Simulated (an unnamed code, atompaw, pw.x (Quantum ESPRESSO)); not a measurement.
# What a changed setting does to a pw.x run (bcc H)

Potential: PAW, atompaw 4.2.0.5, PBE; core none, reference 1s1; waves: 1s (bound): rc 1.20 bohr; 1s channel at 4.55 Ry: rc 1.20 bohr; 2p channel at 0.15 Ry: rc 0.95 bohr; 2p channel at 2.7 Ry: rc 0.95 bohr; local part: troulliermartins scheme with l = 2 at 0 Ry, radius 0.80 bohr; core correction: none; augmentation: gaussian compensation charge, radius 1.08 bohr; PAW radius 1.20 bohr; waves and projectors: custom polynom2 7 10 vanderbiltortho.

The reference run (k-mesh 18³, cutoffs 40/400 Ry, Fermi–Dirac 0.01 Ry, mixing_beta 0.4, conv_thr 1e-9, no spin) gives -2.35 GPa at 3.033 Å³/atom, where all-electron LAPW gives -2.27 GPa. This run, with its own iteration cap, changes tot_charge to 3, a wrong or extreme entry chosen on purpose.

```
&control
  calculation='scf', prefix='x', pseudo_dir='./', outdir='./tmp', tstress=.true., disk_io='none'
/
&system
  ibrav=0, nat=1, ntyp=1, ecutwfc=40, ecutrho=400, nbnd=7,
  occupations='smearing', smearing='fd', degauss=0.01, tot_charge=3
/
&electrons
  conv_thr=1e-09, mixing_beta=0.4, electron_maxstep=70
/
ATOMIC_SPECIES
H 1.0 H.UPF
CELL_PARAMETERS angstrom
  -0.91187954 0.91187954 0.91187954
  0.91187954 -0.91187954 0.91187954
  0.91187954 0.91187954 -0.91187954
ATOMIC_POSITIONS crystal
H 0.0000 0.0000 0.0000
K_POINTS automatic
18 18 18 0 0 0
```

```bash
pw.x < H.scf.in > H.scf.out
```

How does the run end?

It stops with "efermig: internal error, cannot bracket Ef".

```
Message from routine setup:
     using ibrav=0 with symmetry is DISCOURAGED, use correct ibrav instead
     lattice parameter (alat)  =       2.9847  a.u.
     unit-cell volume          =      20.4677 (a.u.)^3
     number of electrons       =        -2.00
     number of Kohn-Sham states=            7
     kinetic-energy cutoff     =      40.0000  Ry
     charge density cutoff     =     400.0000  Ry
     scf convergence threshold =      1.0E-09
     Exchange-correlation= SLA PW PBX PBC
     number of k points=   195  Fermi-Dirac smearing, width (Ry)=  0.0100
     negative rho (up, down):  2.000E+00 0.000E+00
     iteration #  1     ecut=    40.00 Ry     beta= 0.40
     Error in routine efermig (1):
     internal error, cannot bracket Ef
```

The run took about 1.6 s on one core of a shared host (Intel(R) Xeon(R) Platinum 8488C, 96 threads, 744 GiB, load 102).

The version of Quantum ESPRESSO was 7.5.
